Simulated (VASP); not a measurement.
**Rh (an interface model): relaxation of cell and atoms with PBE**

The system is Rh (an interface model).

```
Rh
1.0
     2.70764    0.00000    0.00000
    -1.35382    2.34488    0.00000
     0.00000    0.00000   24.31855
Rh
11
Direct
  0.00000 0.00000 0.00000
  0.33333 0.66667 0.09091
  0.66667 0.33333 0.18182
  0.00000 0.00000 0.27273
  0.33333 0.66667 0.36364
  0.66667 0.33333 0.45455
  0.00000 0.00000 0.54545
  0.33333 0.66667 0.63636
  0.66667 0.33333 0.72727
  0.00000 0.00000 0.81818
  0.33333 0.66667 0.90909
```

The cell was built by a generator and needn't be a form met in nature.

```
Program                : VASP 6.6.1
Task                   : relaxation of cell and atoms
Functional             : PBE
Potentials or basis    : VASP PAW PBE potentials, release 64 (Rh_pv)
Cutoff                 : 520 eV
k mesh                 : 20 × 20 × 4
Occupations            : methfessel-paxton, width 0.1 eV
Spin                   : no spin polarisation
Dipole correction      : no
Further INCAR settings : ALGO = Fast; EDIFF = 1e-06; IBRION = 2; EDIFFG = -0.01; NSW = 90; ISIF = 3
```

| Item | Value |
| --- | --- |
| Relaxed volume | 14.04 Å³/atom |
| Relaxed cell | a = 2.708 Å, b = 2.708 Å, c = 24.330 Å, α = 90.00°, β = 90.00°, γ = 120.00° |
| Space group after relaxing (to 0.05 Å) | P-3m1 (No. 164) |
| Energy gained by relaxing | 0.1 meV/atom |
| Ionic steps | 8 |
| Pressure after relaxing | 0.2 GPa |
| Largest force after relaxing | 0.005 eV/Å |
| Band gap on the k mesh | none (metal or under the smearing width) |

Forces on the atoms (eV/Å):
```
Rh   0.000  0.000  0.001
Rh   0.000  0.000  0.005
Rh   0.000  0.000  0.005
Rh   0.000  0.000  0.000
Rh   0.000  0.000  0.000
Rh   0.000  0.000  0.000
Rh   0.000  0.000  0.000
Rh   0.000  0.000  0.000
Rh   0.000  0.000 -0.005
Rh   0.000  0.000 -0.005
Rh   0.000  0.000 -0.001
```

Stress tensor (GPa, compression positive):
```
0.24 0.00 0.00
0.00 0.24 0.00
0.00 0.00 0.05
```

The path:
```tsv
step	energy change (eV)	largest force (eV/Å)	pressure (GPa)	volume (Å³)
1	0.0000	0.1290	0.29	154.40
2	-0.0009	0.0272	0.07	154.54
3	-0.0009	0.0283	0.03	154.56
4	-0.0011	0.0128	0.27	154.41
5	-0.0012	0.0175	0.25	154.44
6	-0.0012	0.0193	0.18	154.47
7	-0.0012	0.0180	0.20	154.46
8	-0.0012	0.0050	0.17	154.48
```

Final structure:
```
Rh
1.0
     2.70764    0.00000    0.00000
    -1.35382    2.34488    0.00000
     0.00000    0.00000   24.33023
Rh
11
Direct
  0.00000 0.00000 0.00034
  0.33333 0.66667 0.09104
  0.66667 0.33333 0.18172
  0.00000 0.00000 0.27271
  0.33333 0.66667 0.36362
  0.66667 0.33333 0.45455
  0.00000 0.00000 0.54547
  0.33333 0.66667 0.63638
  0.66667 0.33333 0.72737
  0.00000 0.00000 0.81805
  0.33333 0.66667 0.90875
```

Levels at points of the mesh, in eV from the Fermi level:
```csv
k point,band 77,band 78,band 79,band 80,band 81,band 82,band 83,band 84
"(0.00, 0.00, 0.00)",-1.31,-1.03,-1.03,-1.02,-1.02,-0.97,-0.97,-0.97
"(0.50, 0.00, 0.00)",0.53,0.56,0.58,0.59,0.64,0.65,0.72,0.72
"(0.00, 0.00, 0.50)",-1.04,-1.04,-1.02,-1.02,-0.98,-0.98,-0.85,-0.85
"(0.50, 0.00, 0.50)",0.53,0.56,0.57,0.61,0.62,0.68,0.69,0.75
```

Wall time 60 min on 4 MPI ranks on Intel(R) Xeon(R) Platinum 8488C (Sapphire Rapids) (shared host), peak memory 1.5 GiB a rank.
